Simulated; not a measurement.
F started in the widest void in monoclinic HfO2, 97 atoms, charge −1 (first site at 0.556, 0.282, 0.501 in fractions of the cell)

All numbers come from an electronic-structure code (PAW, plane waves, no spin–orbit coupling) at the single k point (¼, ¼, ¼) without its symmetry partners. The atoms were relaxed with PBEsol in a fixed cell; other functionals are single points on those atoms unless said otherwise. The valence top and gap of the host come from its small cell on a dense mesh, with the band extrema sought between the mesh points, lined up by the mean potential, PBEsol gap 3.97 eV, HSE06 gap 5.67 eV. The charge correction uses an assumed dielectric constant of 18.

Relaxed structure:

```xyz
97
Lattice="10.1920 0.0000 -0.0281 0.0000 10.3531 0.0000 -1.7307 0.0000 10.3983" Properties=species:S:1:pos:R:3 pbc="T T T"
Hf    1.2316    0.2375    1.0566
Hf    0.3812    0.2423    6.2656
Hf    1.2256    5.4052    1.0550
Hf    0.4032    5.3931    6.2680
Hf    6.3021    0.2515    1.1513
Hf    5.3944    0.2967    6.2271
Hf    6.3402    5.4011    1.0590
Hf    5.4559    5.4096    6.2667
Hf    3.4323    2.8347    1.4917
Hf    2.6877    2.7711    6.7099
Hf    3.4368    7.9684    1.4828
Hf    2.5747    8.0109    6.6816
Hf    8.5214    2.8171    1.5094
Hf    7.6567    2.8365    6.6699
Hf    8.5253    8.0038    1.4866
Hf    7.6605    8.0098    6.6791
Hf    2.9846    4.9834    4.1056
Hf    2.1562    4.9553    9.2694
Hf    3.0224   10.1044    4.0460
Hf    2.1532   10.1659    9.3053
Hf    8.1238    4.9743    4.0803
Hf    7.2160    4.9589    9.2802
Hf    8.0833   10.1496    4.1075
Hf    7.2199   10.1446    9.2772
Hf    0.8207    2.3688    3.6721
Hf   -0.0721    2.3831    8.8519
Hf    0.8000    7.5629    3.6631
Hf   -0.0637    7.5525    8.8511
Hf    5.8439    2.3881    3.7284
Hf    5.0206    2.3069    8.9218
Hf    5.8979    7.5438    3.6726
Hf    5.0368    7.5737    8.8548
O     0.0617    1.7395    1.7695
O    -0.8174    1.7497    6.9585
O     0.0577    6.9248    1.7583
O    -0.7888    6.9223    6.9609
O     5.1554    1.7947    1.8089
O     4.0180    1.3099    7.3712
O     5.1749    6.9162    1.7429
O     4.3260    6.9763    6.9472
O     4.6079    4.3395    0.7775
O     3.6341    4.4865    6.0828
O     4.5818    9.5108    0.8515
O     3.7480    9.4749    5.9290
O     9.6942    4.3317    0.7807
O     8.8803    4.3348    5.9913
O     9.7009    9.5075    0.7703
O     8.8538    9.5077    5.9887
O     4.1392    3.4795    3.3868
O     3.3611    3.4608    8.5861
O     4.1061    8.4908    3.4116
O     3.3201    8.6617    8.5980
O     9.2859    3.4520    3.3812
O     8.3994    3.4687    8.5687
O     9.2711    8.6333    3.3786
O     8.3979    8.6281    8.5862
O    -0.3520    0.8600    4.3699
O    -1.2511    0.8710    9.5596
O    -0.3365    6.0384    4.3705
O    -1.2421    6.0391    9.5579
O     4.8544    0.5966    4.1440
O     3.7900    0.9353    9.7778
O     4.7531    5.9926    4.3504
O     3.8744    6.0462    9.5407
O     1.8526    3.9271    2.4552
O     1.0613    3.8982    7.6544
O     1.8662    9.1047    2.4502
O     1.0162    9.1078    7.6630
O     6.9586    3.9332    2.4816
O     6.0709    3.9318    7.6699
O     6.9593    9.0911    2.4965
O     6.0998    9.1554    7.6555
O     2.7799    1.3606    0.0904
O     1.9841    1.3263    5.2830
O     2.7995    6.5172    0.0685
O     1.9424    6.5478    5.2764
O     7.8948    1.3233    0.1061
O     7.0811    1.3280    5.2843
O     7.8982    6.5251    0.0766
O     7.0410    6.5325    5.2790
O     2.3736    1.2586    2.6780
O     1.4466    1.2592    7.9026
O     2.3508    6.4216    2.6726
O     1.5151    6.4342    7.8810
O     7.4665    1.2735    2.7046
O     6.5661    1.3075    7.8725
O     7.4710    6.4390    2.6756
O     6.6001    6.4470    7.8775
O     1.4500    3.8336    5.0595
O     0.5752    3.8642   10.2519
O     1.4264    9.0298    5.0651
O     0.5822    9.0379   10.2510
O     6.6224    3.9185    5.0609
O     5.6670    3.8414   10.2870
O     6.5399    9.0099    5.0857
O     5.6529    9.0387   10.2778
F     4.8405    2.4195    5.6074
```

Chemical potentials μ are those of reference phases of the elements at zero temperature by the same functional (the usual solids, diamond for C, grey Sn, and the molecules H2, N2, O2, F2, Cl2, Br2 and S8).

| functional | E(defect) − E(host) − Σ nμ + q·E_VBM (eV) | monopole (eV) | alignment (eV) | formation energy at E_F = VBM (eV) | moment (μB) | wall time, shared host |
| --- | --- | --- | --- | --- | --- | --- |
| PBEsol | 0.48 | 0.11 | -0.11 | 0.48 | 0 (no spin) | 7.6 s on NVIDIA GB200 (relaxation) |
| HSE06 | 1.65 | 0.11 | -0.10 | 1.66 | 0 (no spin) | 51 s on NVIDIA GB200 |

HSE06 one-electron levels near the gap (the ten most localised at most), from the host's valence top, not corrected for the charge's images:

```tsv
level (eV)	spin	filling	atoms sharing it	element of the atom with most weight
-0.15	both	2.00	17.5	O
-0.13	both	2.00	23.6	O
0.03	both	2.00	5.3	O
5.88	both	0.00	57.0	spread
5.97	both	0.00	57.5	spread
```

All elements are taken at their own reference at once; growth conditions shift these energies, within the limits that competing phases set.

One k point and a cell of this size can leave errors of several tenths of an eV in such numbers.
